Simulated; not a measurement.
## Trial structures of Ca2Se: starts and ends

Level of theory: DFT PBE, scalar-relativistic, plane waves, PAW. Settings: cutoff 420 eV, Γ-centred meshes spaced at most about 0.3 Å⁻¹, and about 0.25 Å⁻¹ or finer for metals (2π included), Gaussian smearing. No spin polarisation in the final relaxations.

Each guess was relaxed in cell and atoms at zero pressure, within the symmetry of its start. All energies are static (0 K, no zero-point motion). Coordination counts Se atoms around Ca (those within 1.25 times the shortest such distance or 1.15 times the sum of covalent radii; the shortest distance is added where it is long for a bond).

```csv
guess,made from,start group,V start (Å³/atom),end group,V end (Å³/atom),coordination at the end,gap on mesh (eV),E over the lowest end (meV/atom)
1,NiF2 type,P4_2/mnm,25.6,P4_2/mnm (anti-rutile),34.1,Ca 3,0,113
2,VSe2 type,P-3m1,23.4,P-3m1 (anti-cadmium iodide),33.1,Ca 3,0,0
3,Te2Mo type,P-6m2,34.0,P-6m2,33.5,Ca 3,0,119
4,FeSn2 type,I4/mcm,21.4,I4/mcm,30.0,Ca 4,0,164
5,Hg2Rh type,P4/mmm,23.4,P4/mmm,30.5,Ca 4,0,230
6,random cell,P-4m2,27.1,P-4m2,39.5,Ca 2,0,252
7,TmPt2 type,Fd-3m,24.5,?,?,?,?,?
```

Guess 7 as it starts:

```xyz
6
Lattice="0.0000 4.1883 4.1883 4.1883 0.0000 4.1883 4.1883 4.1883 0.0000" Properties=species:S:1:pos:R:3 pbc="T T T"
Ca    1.0471    1.0471    1.0471
Ca    1.0471    3.1412    3.1412
Ca    3.1412    3.1412    1.0471
Ca    3.1412    1.0471    3.1412
Se    4.1883    4.1883    4.1883
Se    6.2824    6.2824    6.2824
```

Task: Predict the end of this guess and its energy over the lowest end.

Result: It ends in space group Fd-3m (No. 227), with a = 9.204 Å, 32.5 Å³/atom and no gap. It lies 1.05 eV/atom over the lowest end, above guess 6 and so the highest of the set. Counting Se atoms around Ca, this end has Ca 6 from 3.8 Å and the lowest (guess 2) has Ca 3.

```
Ca Se
1.0
     0.00000    4.60214    4.60214
     4.60214    0.00000    4.60214
     4.60214    4.60214    0.00000
Ca Se
4 2
Direct
  0.12500 0.12500 0.12500
  0.62500 0.12500 0.12500
  0.12500 0.12500 0.62500
  0.12500 0.62500 0.12500
  0.50000 0.50000 0.50000
  0.75000 0.75000 0.75000
```

Formation energies are uncorrected and refer to the elements' standard structures at the same level.

Task: Is the lowest end bound against the elements?

Result: Yes: its formation energy is −1.25 eV/atom. Whether it is stable depends on the other phases of the system, which aren't compared here.

The k mesh leaves some 4 meV/atom of noise in the energy of each metallic cell. The reference form of Se is held partly by dispersion forces, which this level lacks. Cells relaxed within their symmetry can be saddle points; a later kick test found a lower structure for Ca2Se P-6m2. A lower structure may well exist outside this small set. Some candidate types were left out of the draw beforehand, so a known form may be missing.

Run times: 7 of the runs behind this (PBE cell relaxation; inputs of 3 to 6 atoms) took 27 s to 2.4 min of wall time each (median 50 s), on one thread of Intel Xeon Platinum 8488C (Sapphire Rapids). Launch command: `dft run input.yaml --threads 1 --pin off --max-ram 2560MiB --backend cpu --events-out ev --progress --plain --runs-dir out`. The hosts were shared, and the program was a development build.
